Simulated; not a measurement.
## 4 guesses for TiNbTe3 and where they end

These are results of an electronic-structure code, DFT PBE, scalar-relativistic, plane waves, PAW, not measurements. All cells share a 420 eV cutoff and Γ-centred k meshes spaced about 0.3 Å⁻¹ or finer (0.25 for metals, 2π included). No spin polarisation in the final relaxations.

Each guess was relaxed in cell and atoms at zero pressure, within the symmetry of its start. All energies are static (0 K, no zero-point motion). Coordination counts Te atoms around Nb and Ti (those within 1.25 times the shortest such distance or 1.15 times the sum of covalent radii, 1.27 where that leaves under three).

```
guess                            made from  start group  V start (Å³/atom)  end group  V end (Å³/atom)  coordination at the end  gap on mesh (eV)  E over the lowest end (meV/atom)
    1  a cell proposed by chemical analogy       P2_1/m               25.8     P2_1/m             24.9               Ti 6, Nb 6                 0                                 0
    2  a cell proposed by chemical analogy        P-31m               25.7      P-31m             25.3               Ti 6, Nb 6                 0                                57
    3  a cell proposed by chemical analogy        P-31m               25.7      P-31m             25.1               Ti 6, Nb 6                 0                                79
    4  a cell proposed by chemical analogy          R-3               25.7          ?                ?                        ?                 ?                                 ?
```

Guess 4 as it starts:

```cif
data_structure
_symmetry_space_group_name_H-M 'P 1'
_symmetry_Int_Tables_number 1
_cell_length_a 7.7221
_cell_length_b 7.7221
_cell_length_c 7.7221
_cell_angle_alpha 51.009
_cell_angle_beta 51.009
_cell_angle_gamma 51.009
_cell_volume 256.60
loop_
_atom_site_label
_atom_site_type_symbol
_atom_site_fract_x
_atom_site_fract_y
_atom_site_fract_z
_atom_site_occupancy
Ti1 Ti 0.64500 0.64500 0.64500 1
Ti2 Ti 0.35500 0.35500 0.35500 1
Nb1 Nb 0.85400 0.85400 0.85400 1
Nb2 Nb 0.14600 0.14600 0.14600 1
Te1 Te 0.95100 0.56200 0.22200 1
Te2 Te 0.22200 0.95100 0.56200 1
Te3 Te 0.56200 0.22200 0.95100 1
Te4 Te 0.04900 0.43800 0.77800 1
Te5 Te 0.77800 0.04900 0.43800 1
Te6 Te 0.43800 0.77800 0.04900 1
```

Q: Predict the end of this guess and its energy over the lowest end.

A: It ends in Ti and Nb ordered on corundum sites, space group R-3 (No. 148), with a = 6.908 Å, c = 18.770 Å, 25.9 Å³/atom and no gap; its coordination is Ti 6, Nb 6. It lies 72 meV/atom over the lowest end, above guess 2 and within the noise of guess 3. Counting Te atoms around Nb and Ti, this end and the lowest (guess 1) both have Ti 6, Nb 6.

```xyz
10
Lattice="3.4542 1.9943 6.2568 -3.4542 1.9943 6.2568 0.0000 -3.9886 6.2568" Properties=species:S:1:pos:R:3 pbc="T T T"
Ti    0.0000    0.0000   12.6728
Ti    0.0000    0.0000    6.0976
Nb    0.0000    0.0000   15.5330
Nb    0.0000    0.0000    3.2374
Te    1.0478    1.9625   10.9691
Te   -2.2234   -0.0738   10.9691
Te    1.1756   -1.8887   10.9691
Te   -1.0478   -1.9625    7.8013
Te    2.2234    0.0738    7.8013
Te   -1.1756    1.8887    7.8013
```

The zero of energy is the elements' standard structures at the same level; no fitted shifts are applied.

Q: Is the lowest end bound against the elements?

A: Yes: its formation energy is −0.57 eV/atom. A negative formation energy is needed for stability but isn't enough: competing phases decide.

The k mesh leaves some 4 meV/atom of noise in the energy of each metallic cell. Spin–orbit coupling, which can matter for Te, is left out. The reference form of Te is held partly by dispersion forces, which this level lacks. Cells relaxed within their symmetry can be saddle points. A lower structure may well exist outside this small set. Some candidate types were left out of the draw beforehand, so a known form may be missing.

Timing: 8 of the runs behind this (PBE cell relaxation; inputs of 10 atoms) took 36 s to 7.1 min of wall time each (median 2.8 min), on one thread of Intel Xeon Platinum 8488C (Sapphire Rapids). Launch command: `dft run input.yaml --threads 1 --pin off --max-ram 2560MiB --backend cpu --events-out ev --progress --plain --runs-dir out`. The hosts were shared, so the times are rough. The program was a development build.
